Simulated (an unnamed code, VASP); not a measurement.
# Two plane-wave programs on BN

```xyz
2
Lattice="2.5082 0.0000 0.0000 -1.2541 2.1721 0.0000 0.0000 0.0000 28.0000" Properties=species:S:1:pos:R:3 pbc="T T T"
B     0.0000    1.4481   14.0000
N     1.2541    0.7240   14.0000
```

The cell was built by a generator and needn't be a form met in nature.

Alike in both runs: functional PBE; dispersion D3(BJ); k mesh 9 × 9 × 1; occupations gaussian, width 0.1 eV; no spin polarisation.

The unnamed code relaxed the structure, and its values are those at the end. VASP's run is a single point on that final structure, the one shown.

|  | VASP | unnamed code |
| --- | --- | --- |
| version | VASP 6.6.1 | unnamed code |
| potentials or method | VASP PAW PBE potentials, release 64 (B, N) | scalar-relativistic, plane waves, PAW |
| plane-wave cutoff (eV) | 520 | 420 |
| valence electrons in the cell | 8 | 8 |

|  | VASP | unnamed code | unnamed code less VASP |
| --- | --- | --- | --- |
| gap on the k mesh at the Fermi level (eV) | 4.67 | 4.67 | -0.001 |
| least direct gap on the mesh (eV) | 4.67 | 4.67 | -0.001 |

The functional is the same, so the differences come from potentials, cutoffs and numerics.

As with any semilocal functional, this PBE gap is likely too small.

Time and hardware:

|  | unnamed code | VASP |
| --- | --- | --- |
| wall time | 18 s | not given |
| run on | 1 thread | 1 core |
| processor | Arm Neoverse V2 | Intel Xeon Platinum 8259CL (Skylake/Cascade Lake) |
| launch command | `dft run input.yaml --threads 1 --pin off --max-ram 3072MiB --backend cpu --events-out ev --progress --plain --runs-dir out` | `mpirun -np 1 vasp_std > vasp.out` |

Each run was timed once on a shared host, so it is rough. The unnamed code's time covers its whole relaxation, of 8 steps. The unnamed code was a development build. These times show the scale of the cost.
